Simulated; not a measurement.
All numbers below come from an electronic-structure code, DFT PBE, scalar-relativistic, plane waves, PAW. All cells share a 420 eV cutoff and Γ-centred k meshes spaced about 0.3 Å⁻¹ or finer (0.25 for metals, 2π included). No spin polarisation in the final relaxations.

All energies are static (0 K, no zero-point motion). All come from trial cells, and lower structures may exist.

Question: These unrelaxed guesses for B₂P₃ are each relaxed within their symmetry. Order them by the energy at which they end, lowest first.
1.

```
CELL_PARAMETERS angstrom
3.25000 0.00000 0.00000
-1.62500 2.81458 0.00000
0.00000 0.00000 15.30000
ATOMIC_POSITIONS crystal
B 0.33333 0.66667 0.16800
B 0.00000 0.00000 0.33900
B 0.66667 0.33333 0.83200
B 0.00000 0.00000 0.66100
P 0.33333 0.66667 0.03900
P 0.00000 0.00000 0.21000
P 0.66667 0.33333 0.38200
P 0.66667 0.33333 0.96100
P 0.00000 0.00000 0.79000
P 0.33333 0.66667 0.61800
```

2.

```
CELL_PARAMETERS angstrom
1.62500 0.93819 15.30000
-1.62500 0.93819 15.30000
0.00000 -1.87639 15.30000
ATOMIC_POSITIONS crystal
B 0.61070 0.61070 0.61070
B 0.88700 0.88700 0.88700
B 0.11300 0.11300 0.11300
B 0.38930 0.38930 0.38930
P 0.65370 0.65370 0.65370
P 0.93000 0.93000 0.93000
P 0.20600 0.20600 0.20600
P 0.07000 0.07000 0.07000
P 0.34630 0.34630 0.34630
P 0.79400 0.79400 0.79400
```

3.

```
CELL_PARAMETERS angstrom
3.25000 0.00000 0.00000
-1.62500 2.81458 0.00000
0.00000 0.00000 15.30000
ATOMIC_POSITIONS crystal
B 0.33333 0.66667 0.20800
B 0.33333 0.66667 0.72200
B 0.66667 0.33333 0.38000
B 0.00000 0.00000 0.55100
P 0.33333 0.66667 0.08000
P 0.33333 0.66667 0.59300
P 0.66667 0.33333 0.25100
P 0.00000 0.00000 0.42200
P 0.66667 0.33333 0.76500
P 0.00000 0.00000 0.00000
```

Answer: 3 (ends in P3m1, 0 meV/atom), 1 (ends in P-3m1, 157 meV/atom), 2 (ends in R-3m, 182 meV/atom).

No dispersion correction is applied, so the spacing and binding between layers, chains or molecules are poorly described (P3m1, P-3m1, R-3m), and this can change margins and order among such cells. With atoms moved at random, P3m1 came back. Without a clear test, and held by symmetry: P-3m1 and R-3m. Some types were kept out of the candidates beforehand, so the set may lack a known form.

Run times: 6 of the runs behind this (PBE cell relaxation; inputs of 10 atoms) needed 12 s to 4.3 min of wall time each (median 69 s), on one thread of Intel Xeon Platinum 8488C (Sapphire Rapids). Launch command: `dft run input.yaml --threads 1 --pin off --max-ram 2560MiB --backend cpu --events-out ev --progress --plain --runs-dir out`. The hosts were shared, so the times are rough. The program was a development build.
